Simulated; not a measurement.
Computed with DFT PBE, scalar-relativistic, plane waves, PAW. All cells share a 420 eV cutoff and Γ-centred k meshes spaced at most about 0.3 Å⁻¹ (about 0.25 or finer for metals, 2π included). No spin polarisation.

Temperature and zero-point effects are left out.

Compare these two cells of GaSn4S3, each relaxed at this level.

A.

```yaml
crystal:
  lattice:
    - [4.09872, 0.00000, 0.00000]
    - [0.00000, 4.09872, 0.00000]
    - [0.00000, 0.00000, 11.66739]
  atoms:
    - { symbol: Ga, position: [0.50000, 0.50000, 0.00000] }
    - { symbol: Sn, position: [0.50000, 0.50000, 0.24963] }
    - { symbol: Sn, position: [0.50000, 0.50000, 0.75038] }
    - { symbol: Sn, position: [0.00000, 0.00000, 0.00000] }
    - { symbol: Sn, position: [0.00000, 0.00000, 0.50000] }
    - { symbol: S, position: [0.50000, 0.50000, 0.50000] }
    - { symbol: S, position: [0.00000, 0.00000, 0.74636] }
    - { symbol: S, position: [0.00000, 0.00000, 0.25364] }
```

B.

```yaml
crystal:
  lattice:
    - [5.79195, 0.00000, 0.00000]
    - [0.00000, 5.79195, 0.00000]
    - [0.00000, 0.00000, 5.79195]
  atoms:
    - { symbol: Ga, position: [0.00000, 0.00000, 0.00000] }
    - { symbol: Sn, position: [0.50000, 0.00000, 0.00000] }
    - { symbol: Sn, position: [0.50000, 0.50000, 0.50000] }
    - { symbol: Sn, position: [0.00000, 0.50000, 0.00000] }
    - { symbol: Sn, position: [0.00000, 0.00000, 0.50000] }
    - { symbol: S, position: [0.50000, 0.00000, 0.50000] }
    - { symbol: S, position: [0.50000, 0.50000, 0.00000] }
    - { symbol: S, position: [0.00000, 0.50000, 0.50000] }
```

Question: Which is lower in energy, and by how much?

Answer: B is lower, by 45 meV/atom. A has space group P4/mmm (No. 123), 24.5 Å³/atom and no gap on its mesh; B has space group Pm-3m (No. 221), 24.3 Å³/atom and no gap. Counting S atoms around Ga and Sn (those within 1.25 times the shortest such distance or 1.15 times the sum of covalent radii; the shortest distance is added where it is long for a bond; a slash parts the counts of unlike sites), A has Ga 8 from 4.1 Å, Sn 2 from 3.0 Å/5 from 2.9 Å/6 and B has Ga 12 from 4.1 Å, Sn 4 from 2.9 Å/6 from 2.9 Å. In A, Ga is surrounded by 6 Sn at 2.90–2.91 Å; around Sn on a site of symmetry 4mm lie 5 S at 2.90–2.92 Å and 1 Ga at 2.91 Å; S on a site of symmetry 4/mmm is surrounded by 6 Sn at 2.90–2.92 Å; 3 more sites not described. In B, Ga has 6 Sn at 2.90 Å; Sn on a site of symmetry 4/mmm is surrounded by 2 Ga at 2.90 Å and 4 S at 2.90 Å; around S lie 6 Sn at 2.90 Å; 1 more site not described. Both come from invented guesses.

In P4/mmm, Pm-3m an odd number of electrons in the primitive cell allows no gap without spin; a larger cell or a magnetic state could open one. Cells relaxed within their symmetry can be saddle points.
